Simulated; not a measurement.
Computed with DFT PBE, scalar-relativistic, plane waves, PAW. All cells share a 420 eV cutoff and Γ-centred k meshes spaced at most about 0.3 Å⁻¹ (about 0.25 or finer for metals, 2π included). No spin polarisation in the final relaxations.

All energies are static (0 K, no zero-point motion). All come from trial cells, and lower structures may exist.

Question: Order these relaxed structures of Sn₃H by energy, lowest first, with the energy over the lowest of them.
1.

```
Sn H
1.0
     4.67118    0.00000    0.00000
     0.00000    4.67118    0.00000
     0.00000    0.00000    4.67118
Sn H
3 1
Direct
  0.50000 0.00000 0.00000
  0.00000 0.50000 0.00000
  0.00000 0.00000 0.50000
  0.00000 0.00000 0.00000
```

2.

```
Sn H
1.0
     0.00000    3.58709    3.58709
     3.58709    0.00000    3.58709
     3.58709    3.58709    0.00000
Sn H
3 1
Direct
  0.75000 0.75000 0.75000
  0.25000 0.25000 0.25000
  0.00000 0.00000 0.00000
  0.50000 0.50000 0.50000
```

3.

```
Sn H
1.0
     6.38397    0.00000    0.00000
    -3.19198    5.52868    0.00000
     0.00000    0.00000    5.15013
Sn H
6 2
Direct
  0.17084 0.34167 0.25000
  0.17084 0.82916 0.25000
  0.65833 0.82916 0.25000
  0.82916 0.65833 0.75000
  0.82916 0.17084 0.75000
  0.34167 0.17084 0.75000
  0.33333 0.66667 0.75000
  0.66667 0.33333 0.25000
```

4.

```
Sn H
1.0
     3.34468    0.00000    0.00000
    -1.67234    2.89658    0.00000
     0.00000    0.00000    9.05803
Sn H
3 1
Direct
  0.00000 0.00000 0.00000
  0.66667 0.33333 0.67960
  0.66667 0.33333 0.32040
  0.00000 0.00000 0.50000
```

Answer: 4 (0 meV/atom), 1 (115 meV/atom), 2 (131 meV/atom), 3 (169 meV/atom). Forms: 4 P-6m2; 1 anti-ReO3 type, Pm-3m; 2 BiF3 (D0_3) type, Fm-3m; 3 Ni3Sn (D0_19) type, P6_3/mmc. Counting Sn atoms around H (those within 1.25 times the shortest such distance or 1.15 times the sum of covalent radii; a plus sign parts nearer from farther groups; the shortest distance is added where it is long for a bond): cell 4 has H 6 from 2.5 Å; cell 1 has H 6; cell 2 has H 8+6 from 3.1 Å; cell 3 has H 12 from 3.1 Å. Even the lowest lies +0.30 eV/atom against the elements.

With hydrogen, zero-point motion can shift such differences by 10 meV/atom or more. A magnetic state wasn't ruled out in cells without spin, among them P-6m2, Pm-3m, Fm-3m. Cells relaxed within their symmetry can be saddle points. Some types were kept out of the candidates beforehand, so the set may lack a known form.

Cost: 4 of the runs behind this (PBE cell relaxation; inputs of 4 to 8 atoms) took 26 s to 2.4 min of wall time each, on one thread of Arm Neoverse V2. Launch command: `dft run input.yaml --threads 1 --pin off --max-ram 2560MiB --backend cpu --events-out ev --progress --plain --runs-dir out`. The hosts were shared with other jobs. The program was a development build.
